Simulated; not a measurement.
HfOs with and without relativity

```
CELL_PARAMETERS angstrom
3.26088 0.00000 0.00000
0.00000 3.26088 0.00000
0.00000 0.00000 3.26088
ATOMIC_POSITIONS crystal
Hf 0.00000 0.00000 0.00000
Os 0.50000 0.50000 0.50000
```

The cell comes from a relaxation on PAW files under the same functional, begun from a database entry that needn't be the ground state.

All-electron LAPW under PBE, with a Γ-centred 13×13×13 k mesh, Fermi–Dirac smearing of 0.05 eV, no spin polarisation. The basis error target is 0.5 meV/atom. The same cell is solved at each level of relativity (Schrödinger's equation, the scalar-relativistic one, Dirac's), and each level may then relax the cell.

The elements are taken as Hf hcp, Os hcp, each relaxed on PAW files under the same functional and computed by the same method as the compound; zero-point and thermal terms are left out. Formation energies keep the scalar-relativistic cells of compound and elements, so at the other levels neither side is at rest.

```tsv
level	P at the cell (GPa)	gap (eV)	ΔE(formation) at the fixed cells (eV/atom)	relaxed V (Å³/atom)
scalar-relativistic	0.00	0.00	-0.656	17.34
non-relativistic	?	0.00	-0.759	?
with spin–orbit coupling	0.08	0.00	–	–
```

Q: What belongs in the row "non-relativistic", column "P at the cell (GPa)"?

A: 15.69.

Q: Fill in "relaxed V (Å³/atom)" for the row "non-relativistic".

A: 18.68.

Q: Does scalar relativity shrink or swell this crystal?

A: It shrinks it by 7.2 % in volume against the non-relativistic cell.

Q: How do the Löwdin populations move when relativity is switched off?

A: Hf 6s 0.84 → 0.79, Hf 5d 3.11 → 3.15, Os 6s 0.88 → 0.76, Os 5d 7.06 → 7.29 electrons an atom. The projections hold only the shells that the free atoms fill, so charge of other character is partly counted to these shells and partly left out.

Cost: 5 timed runs behind this (inputs of 2 atoms) took 78 s to 13 min of wall time each (median 83 s), on one thread of Arm Neoverse V1. Launch command: `dft run input.yaml --threads 1 --pin off --max-ram 2048MiB --backend cpu --events-out ev --progress --plain --runs-dir out`. The hosts were shared, so the times are rough. The program was a development build.
